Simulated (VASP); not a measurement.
# GaHO2 in VASP: notebook

One slab, GaHO2, is run at these levels: PBEsol; tasks: single point.

Program: VASP 6.6.1. These are calculated values, not measurements. Logs are shortened: lines on timing, memory, paths and dates and some standing lists are left out, and cuts for length are marked.

### Step 1. The structure

The cell holds a slab with vacuum, 16 atoms: a = 4.402 Å, b = 2.973 Å, c = 25.088 Å, α = 90.00°, β = 90.00°, γ = 91.60°.

The cell was built by a generator and needn't be a form met in nature.

### Step 2. Single point, PBEsol

Input file INCAR:

```
SYSTEM = GaHO2
ALGO     = Fast           ! electronic algorithm
EDIFF    = 1E-6           ! SCF threshold, eV
ENCUT    = 520            ! plane-wave cutoff, eV
GGA      = PS             ! functional
ISIF     = 2              ! what is computed and relaxed
ISMEAR   = -1             ! smearing method
LASPH    = .TRUE.         ! aspherical terms in the spheres
LCHARG   = .FALSE.        ! write CHGCAR
LREAL    = Auto         
LWAVE    = .FALSE.        ! write WAVECAR
NBANDS   = 66             ! bands
NELM     = 100            ! most SCF steps
PREC     = Accurate       ! precision mode
SIGMA    = 0.1            ! smearing width, eV
```

Input file KPOINTS:

```
k-points
0
G
  3 5 1
  0 0 0
```

Input file POSCAR:

```
GaHO2
1.0
   -4.4023260000      0.0000000000      0.0000000000
    0.0829210000      2.9719370000      0.0000000000
    0.0000000000      0.0000000000    -25.0882291500
Ga O H
4 8 4
Direct
    0.4778502534      0.7965364003      0.4044301847
    0.9491723818      0.2692472956      0.4827282578
    0.0541407992      0.7656498102      0.6031304186
    0.5492477119      0.2279577259      0.6830274886
    0.7039607790      0.7636164562      0.4718398449
    0.1988066890      0.2364642992      0.4237683372
    0.7573702959      0.7263051000      0.6691715884
    0.3102516125      0.2281296676      0.6169434701
    0.6971032014      0.3266307462      0.3655273194
    0.2318648807      0.7960925820      0.5272780741
    0.8086597519      0.3155033233      0.5723559469
    0.3214397766      0.8299186692      0.3216091140
    0.9431240415      0.3182244442      0.3764767969
    0.4242517263      0.7939774632      0.5036232360
    0.5985586485      0.2914617638      0.5852113779
    0.1278258090      0.7364224073      0.3146333726
```

Potentials or basis: VASP PAW PBE potentials, release 64 (Ga_d, O, H).

Command:

```console
> cat potpaw_PBE.64/Ga_d/POTCAR potpaw_PBE.64/O/POTCAR potpaw_PBE.64/H/POTCAR > POTCAR
> mpirun -np 1 vasp_std > vasp.out
```

OUTCAR:

```text
SYSTEM = GaHO2
   EDIFF = 1E-6
   ENCUT = 520
   GGA = PS
   ISIF = 2
   ISMEAR = -1
   LASPH = .TRUE.
   LREAL = Auto
   NELM = 100
   PREC = Accurate

 ion  position               nearest neighbor table
   1  0.478  0.797  0.404-   6 1.88   5 1.97   9 1.98   9 2.07   6 2.10  12 2.19
   2  0.949  0.269  0.483-   5 1.85   6 1.85   5 1.87  10 2.21  10 2.27  11 2.34
   3  0.054  0.766  0.603-   8 1.79  11 1.86   8 2.01  10 2.06   7 2.11  11 2.13
   4  0.549  0.228  0.683-   7 1.75   7 1.81   8 1.96
   5  0.704  0.764  0.472-   2 1.85   2 1.87   1 1.97
   6  0.199  0.236  0.424-   2 1.85   1 1.88   1 2.10
   7  0.757  0.726  0.669-   4 1.75   4 1.81   3 2.11
   8  0.310  0.228  0.617-   3 1.79   4 1.96   3 2.01
   9  0.697  0.327  0.366-  13 1.12   1 1.98   1 2.07
  10  0.232  0.796  0.527-  14 1.03   3 2.06   2 2.21   2 2.27
  11  0.809  0.316  0.572-  15 0.98   3 1.86   3 2.13   2 2.34
  12  0.321  0.830  0.322-  16 0.91   1 2.19
  13  0.943  0.318  0.376-   9 1.12
  14  0.424  0.794  0.504-  10 1.03
  15  0.599  0.291  0.585-  11 0.98
  16  0.128  0.736  0.315-  12 0.91

  Warning from LATTYP: Monoclinic adjustment (A1->A3, A2->A1, A3->A2)!
  LATTYP: Found a simple monoclinic cell.
 ALAT       =     2.9730935781
 B/A-ratio  =     8.4384256637
 C/A-ratio  =     1.4807223131
 COS(beta)  =    -0.0278904777

  Lattice vectors:

 A1 = (   0.0829210000,   2.9719370000,   0.0000000000)
 A2 = (   0.0000000000,   0.0000000000, -25.0882291500)
 A3 = (  -4.4023260000,   0.0000000000,   0.0000000000)

Analysis of symmetry for initial positions (statically):
=====================================================================
 Subroutine PRICEL returns:
 Original cell was already a primitive cell.

 Routine SETGRP: Setting up the symmetry group for a
 simple monoclinic supercell.

 Subroutine GETGRP returns: Found  1 space group operations
 (whereof  1 operations were pure point group operations)
 out of a pool of  4 trial point group operations.

The static configuration has the point symmetry C_1 .

Analysis of symmetry for dynamics (positions and initial velocities):
=====================================================================
 Subroutine PRICEL returns:
 Original cell was already a primitive cell.

 Routine SETGRP: Setting up the symmetry group for a
 simple monoclinic supercell.

 Subroutine GETGRP returns: Found  1 space group operations
 (whereof  1 operations were pure point group operations)
 out of a pool of  4 trial point group operations.

The dynamic configuration has the point symmetry C_1 .

 Subroutine INISYM returns: Found  1 space group operations
 (whereof  1 operations are pure point group operations),
 and found     1 'primitive' translations

----------------------------------------------------------------------------------------

                                     Primitive cell

  volume of cell :     328.2402

  direct lattice vectors                    reciprocal lattice vectors
    -4.402326000  0.000000000  0.000000000    -0.227152646  0.006337861  0.000000000
     0.082921000  2.971937000  0.000000000     0.000000000  0.336480888  0.000000000
     0.000000000  0.000000000-25.088229150     0.000000000  0.000000000 -0.039859330

  length of vectors
     4.402326000  2.973093578 25.088229150     0.227241046  0.336480888  0.039859330

  position of ions in fractional coordinates (direct lattice)
     0.477850253  0.796536400  0.404430185
     0.949172382  0.269247296  0.482728258
     0.054140799  0.765649810  0.603130419
     0.549247712  0.227957726  0.683027489
     0.703960779  0.763616456  0.471839845
     0.198806689  0.236464299  0.423768337
[... 8 lines left out ...]
     0.598558649  0.291461764  0.585211378
     0.127825809  0.736422407  0.314633373

  ion indices of the primitive-cell ions
   primitive index   ion index
                 1           1
                 2           2
                 3           3
                 4           4
                 5           5
                 6           6
[... 8 lines left out ...]
                15          15
                16          16

----------------------------------------------------------------------------------------

 KPOINTS: k-points

Automatic generation of k-mesh.
 Grid dimensions read from file:
 generate k-points for:    3    5    1

 Generating k-lattice:

  Cartesian coordinates                     Fractional coordinates (reciprocal lattice)
    -0.075717549  0.002112620  0.000000000     0.333333333  0.000000000  0.000000000
     0.000000000  0.067296178  0.000000000     0.000000000  0.200000000  0.000000000
     0.000000000  0.000000000 -0.039859330     0.000000000  0.000000000  1.000000000

  Length of vectors
     0.075747015  0.067296178  0.039859330

  Shift w.r.t. Gamma in fractional coordinates (k-lattice)
     0.000000000  0.000000000  0.000000000

 Subroutine IBZKPT returns following result:
 ===========================================

 Found      8 irreducible k-points:

 Following reciprocal coordinates:
            Coordinates               Weight
  0.000000  0.000000  0.000000      1.000000
  0.333333 -0.000000  0.000000      2.000000
  0.000000  0.200000  0.000000      2.000000
  0.333333  0.200000  0.000000      2.000000
 -0.333333  0.200000  0.000000      2.000000
  0.000000  0.400000  0.000000      2.000000
  0.333333  0.400000  0.000000      2.000000
 -0.333333  0.400000  0.000000      2.000000
   k-points           NKPTS =      8   k-points in BZ     NKDIM =      8   number of bands    NBANDS=     66
   number of dos      NEDOS =    301   number of ions     NIONS =     16
   total plane-waves  NPLWV = 165888
   dimension x,y,z NGX =    36 NGY =   24 NGZ =  192
   dimension x,y,z NGXF=    72 NGYF=   48 NGZF=  384
   ions per type =               4   8   4
   NGX,Y,Z   is equivalent  to a cutoff of  13.59, 13.42, 12.72 a.u.
   NGXF,Y,Z  is equivalent  to a cutoff of  27.19, 26.84, 25.45 a.u.
 SYSTEM =  GaHO2
   PREC   = accura    normal or accurate (medium, high low for compatibility)
   ISTART =      0    job   : 0-new  1-cont  2-samecut
   ICHARG =      2    charge: 1-file 2-atom 10-const
   ISPIN  =      1    spin polarized calculation?
   LNONCOLLINEAR =      F non collinear calculations
   LSORBIT =      F    spin-orbit coupling
   LASPH  =      T    aspherical Exc in radial PAW
   ENCUT  =  520.0 eV  38.22 Ry    6.18 a.u.   8.19  5.53 46.65*2*pi/ulx,y,z
   NELM   =    100;   NELMIN=  2; NELMDL= -5     # of ELM steps
   EDIFF  = 0.1E-05   stopping-criterion for ELM
   LREAL  =      T    real-space projection
   EDIFFG = 0.1E-04   stopping-criterion for IOM
   NSW    =      0    number of steps for IOM
   IBRION =     -1    ionic relax: 0-MD 1-quasi-New 2-CG
   NFREE  =      0    steps in history (QN), initial steepest desc. (CG)
   ISIF   =      2    stress and relaxation
   ISYM   =      2    0-nonsym 1-usesym 2-fastsym
   POTIM  = 0.5000    time-step for ionic-motion
   TEBEG  =    0.0;   TEEND  =   0.0 temperature during run
   PSTRESS=    0.0 pullay stress
   NELECT =     104.0000    total number of electrons
   NUPDOWN=      -1.0000    fix difference up-down
   EMIN   =  10.00;   EMAX   =-10.00  energy-range for DOS
   EFERMI =   0.00;   METHOD = LEGACY
   ISMEAR =    -1;   SIGMA  =   0.10  broadening in eV -4-tet -1-fermi 0-gaus
   EFERMI_NEDOS =   21; number of points for ismear=-14 and -15
   IALGO  =     68    algorithm
   IMIX   =      4    mixing-type and parameters
     AMIX     =   0.40;   BMIX     =  1.00
     AMIX_MAG =   1.60;   BMIX_MAG =  1.00
  volume/ion in A,a.u.               =      20.52       138.44
  Fermi-wavevector in a.u.,A,eV,Ry     =   1.116063  2.109053 16.947368  1.245596
  Thomas-Fermi vector in A             =   2.252673
   LORBIT       =      0    0 simple, 1 ext, 2 COOP (PROOUT), +10 PAW based schemes
   GGA     = PS    functional components
   LHFCALC =     F    Hartree Fock is set to
   AEXX    =    0.0000 exact exchange contribution
   IVDW    =     0    specifies the selected vdW correction
   LEPSILON=     F    determine dielectric tensor
   LRPA    =     F    only Hartree local field effects (RPA)
 non-spin polarized calculation
 RMM-DIIS sequential band-by-band and
  energy-cutoff  :      520.00
  volume of cell :      328.24
 maximum number of plane-waves:      8880
 NGX is ok and might be reduce to    36
   NGX = 17   NGY = 11   NGZ = 93

 number of electron     104.0000010 magnetization

 Free energy of the ion-electron system (eV)
  ---------------------------------------------------
  ext. energy  EPLUGINS =         0.00000000
  ---------------------------------------------------
  free energy    TOTEN  =       -87.59912689 eV

  energy without entropy =      -87.45363382  energy(sigma->0) =      -87.52638035

 E-fermi :  -2.0676     XC(G=0):  -5.3971

 val. band max:       -2.0819305287   @ k =  -0.3333   0.2000   0.0000
 cond. band min:      -1.9889027878   @ k =  -0.3333   0.2000   0.0000
 fundamental gap:      0.0930277409
 Fermi energy:        -2.0675945821

 k-point     1 :       0.0000    0.0000    0.0000
  band No.  band energies     occupation
      1     -22.9042      2.00000
      2     -22.0042      2.00000
      3     -21.6837      2.00000
      4     -20.6590      2.00000
      5     -20.5515      2.00000
      6     -19.8219      2.00000
[... 56 lines left out ...]
     63       5.6463      0.00000
     64       6.3442      0.00000

 k-point     2 :       0.3333   -0.0000    0.0000
  band No.  band energies     occupation
      1     -22.5424      2.00000
      2     -21.9239      2.00000
      3     -21.4269      2.00000
      4     -21.2261      2.00000
      5     -20.4148      2.00000
      6     -20.1345      2.00000
[... 56 lines left out ...]
     63       5.5141      0.00000
     64       5.8371      0.00000

 k-point     3 :       0.0000    0.2000    0.0000
  band No.  band energies     occupation
      1     -22.6389      2.00000
      2     -21.8674      2.00000
      3     -21.4993      2.00000
      4     -20.7126      2.00000
      5     -20.3940      2.00000
      6     -19.8106      2.00000
[... 56 lines left out ...]
     63       6.1740      0.00000
     64       6.5154      0.00000

 k-point     4 :       0.3333    0.2000    0.0000
  band No.  band energies     occupation
      1     -22.2893      2.00000
      2     -21.7578      2.00000
      3     -21.3182      2.00000
      4     -21.2499      2.00000
      5     -20.2962      2.00000
      6     -20.0239      2.00000
[... 56 lines left out ...]
     63       6.2207      0.00000
     64       6.3818      0.00000

 k-point     5 :      -0.3333    0.2000    0.0000
  band No.  band energies     occupation
      1     -22.3845      2.00000
      2     -21.8244      2.00000
      3     -21.2860      2.00000
      4     -21.0643      2.00000
      5     -20.2626      2.00000
      6     -20.0151      2.00000
[... 56 lines left out ...]
     63       6.3446      0.00000
     64       6.4823      0.00000

 k-point     6 :       0.0000    0.4000    0.0000
  band No.  band energies     occupation
      1     -22.0841      2.00000
      2     -21.7234      2.00000
      3     -21.1599      2.00000
      4     -20.8384      2.00000
      5     -20.0951      2.00000
      6     -19.7871      2.00000
[... 56 lines left out ...]
     63       7.1931      0.00000
     64       7.6134      0.00000

 k-point     7 :       0.3333    0.4000    0.0000
  band No.  band energies     occupation
      1     -21.9149      2.00000
      2     -21.6756      2.00000
      3     -21.1084      2.00000
      4     -21.0144      2.00000
      5     -20.0594      2.00000
      6     -19.8519      2.00000
[... 56 lines left out ...]
     63       7.1731      0.00000
     64       7.4785      0.00000

 k-point     8 :      -0.3333    0.4000    0.0000
  band No.  band energies     occupation
      1     -22.0034      2.00000
      2     -21.7063      2.00000
      3     -21.0585      2.00000
      4     -20.9012      2.00000
      5     -20.0399      2.00000
      6     -19.8367      2.00000
[... 56 lines left out ...]
     63       7.3072      0.00000
     64       7.6466      0.00000
 [bands above 64 left out]

------------------------ aborting loop because EDIFF is reached ----------------------------------------

  FORCE on cell =-STRESS in cart. coord.  units (eV):
  Direction    XX          YY          ZZ          XY          YZ          ZX
  --------------------------------------------------------------------------------------
  -------------------------------------------------------------------------------------
  Total       10.1365181      5.6742604     -2.3876829     -5.0481475     -2.5651045      0.5922966
  in kB       49.4774807     27.6967008    -11.6545477    -24.6405735    -12.5205624      2.8910663
  external PRESSURE =      21.8398779 kB  Pullay stress =       0.0000000 kB

 VOLUME and BASIS-vectors are now :
 -----------------------------------------------------------------------------
  energy-cutoff  :      520.00
  volume of cell :      328.24
      direct lattice vectors                 reciprocal lattice vectors
    -4.402326000  0.000000000  0.000000000    -0.227152646  0.006337861  0.000000000
     0.082921000  2.971937000  0.000000000     0.000000000  0.336480888  0.000000000
     0.000000000  0.000000000-25.088229150     0.000000000  0.000000000 -0.039859330

 POSITION                                       TOTAL-FORCE (eV/Angst)
 -----------------------------------------------------------------------------------
     -2.03760      2.36726    -10.14644        -0.042289     -0.513681      3.017850
     -4.15624      0.80019    -12.11080        -1.694037      0.274592     -2.065188
     -0.17486      2.27546    -15.13147         0.476928     -0.752941      1.850399
     -2.39906      0.67748    -17.13595         1.705366     -0.779062      0.345721
     -3.03575      2.26942    -11.83763         0.655797     -0.073288      0.585005
     -0.85560      0.70276    -10.63160        -0.456611      0.996696      0.135075
[... 8 lines left out ...]
     -2.61088      0.86621    -14.68192         1.288579     -0.067307      0.061931
     -0.50167      2.18860     -7.89359         4.689762     -1.485265      1.126974
 -----------------------------------------------------------------------------------
    total drift:                               -0.012216     -0.005986      0.013625

  FREE ENERGIE OF THE ION-ELECTRON SYSTEM (eV)
  ---------------------------------------------------
  free  energy   TOTEN  =       -87.5991268919 eV

  energy  without entropy=      -87.4536338157  energy(sigma->0) =      -87.52638035
```

Run time: 26 min. Hardware: 1 thread of Intel Xeon Platinum 8175M at 2.50GHz (Skylake/Cascade Lake), shared host; peak memory 0.44 GiB.

What came out:

```yaml
Free_energy: -87.5991 eV
Largest_force: 5.047 eV/Å
Band_gap_on_the_k_mesh: none (metal or under the smearing width)
```

Forces on the atoms (eV/Å):
```
Ga  -0.042 -0.514  3.018
Ga  -1.694  0.275 -2.065
Ga   0.477 -0.753  1.850
Ga   1.705 -0.779  0.346
O    0.656 -0.073  0.585
O   -0.457  0.997  0.135
O   -2.271  1.078 -0.055
O   -0.401  1.355 -2.721
O   -2.810 -0.061 -2.115
O    1.466 -0.105  1.458
O   -1.046 -0.864  0.754
O   -4.152  1.126 -1.709
H    2.644 -0.001  0.337
H   -0.053 -0.128 -1.006
H    1.289 -0.067  0.062
H    4.690 -1.485  1.127
```

Caveat: the k mesh is coarse (spacing up to 0.48 Å⁻¹), so the values aren't converged; the PAW data sets were made with another functional, which shifts forces and pressure a little.

### Step 3. Single point, PBEsol

Input file INCAR:

```
  ALGO = Fast
  EDIFF = 1E-6
  ENCUT = 520
  GGA = PS
  ISIF = 2
  ISMEAR = -1
  LASPH = T
  LCHARG = T
  LELF = T
  LREAL = Auto
  LVHAR = T
  LWAVE = F
  NBANDS = 66
  NELM = 100
  PREC = Accurate
  SIGMA = 0.1
```

Input file KPOINTS:

```
k-points
0
Gamma
  3 5 1
```

Input file POSCAR:

```
GaHO2
1.0
   -4.4023260000      0.0000000000      0.0000000000
    0.0829210000      2.9719370000      0.0000000000
    0.0000000000      0.0000000000    -25.0882291500
Ga O H
4 8 4
Direct
    0.4849283000      0.7979940355      0.4021335699
    0.9528772786      0.2714320660      0.4818096597
    0.0482082692      0.7615262369      0.6024311266
    0.5404454721      0.2070905272      0.6823977511
    0.7003794809      0.7563922115      0.4743513812
    0.2026502747      0.2461327410      0.4240615026
    0.7719349687      0.7542767562      0.6724048178
    0.3306328907      0.2473531572      0.6233047401
    0.7025800518      0.3462021570      0.3699684858
    0.2201338251      0.8055843714      0.5272122664
    0.8020942335      0.3171005980      0.5749293848
    0.3163602397      0.8476973099      0.3218262278
    0.9417248558      0.3089062790      0.3607058552
    0.4507115745      0.7471965254      0.5214809332
    0.5745466048      0.2802360885      0.5862929210
    0.1254089977      0.7236923259      0.3152469671
```

Potentials or basis: VASP PAW PBE potentials, release 64 (Ga_d, O, H).

Command:

```console
> cat potpaw_PBE.64/Ga_d/POTCAR potpaw_PBE.64/O/POTCAR potpaw_PBE.64/H/POTCAR > POTCAR
> mpirun -np 1 vasp_std > vasp.out
```

It took 14 min on 1 thread of Intel Xeon Platinum 8175M at 2.50GHz (Skylake/Cascade Lake), shared host; peak memory 0.44 GiB.

It converged, with:

- Free energy: -87.8160 eV
- Largest force: 3.542 eV/Å
- Band gap on the k mesh: none (metal or under the smearing width)

Forces in eV/Å, atoms in the order of the input:
```
Ga   1.087  0.428  0.992
Ga  -1.120 -0.050 -0.927
Ga  -0.444  1.065  0.931
Ga  -0.293  2.010 -1.724
O    0.096  0.274  0.331
O   -1.325  0.550  0.461
O   -2.057 -1.923 -0.235
O    3.124  0.170  1.019
O   -3.116 -1.269  0.358
O   -0.028 -0.583 -0.805
O    0.443 -1.621  0.561
O   -2.738  1.164 -1.441
H    2.806  0.416 -1.252
H    1.211  0.552  0.819
H   -0.773  0.210  0.007
H    3.127 -1.394  0.907
```

Levels at points of the mesh, in eV from the Fermi level:
| k point | band 50 | band 51 | band 52 | band 53 | band 54 | band 55 |
| --- | --- | --- | --- | --- | --- | --- |
| (0.00, 0.00, 0.00) | -0.87 | -0.60 | -0.41 | 0.19 | 2.81 | 3.85 |

Caveat: the k mesh is coarse (spacing up to 0.48 Å⁻¹), so the values aren't converged; the PAW data sets were made with another functional, which shifts forces and pressure a little.
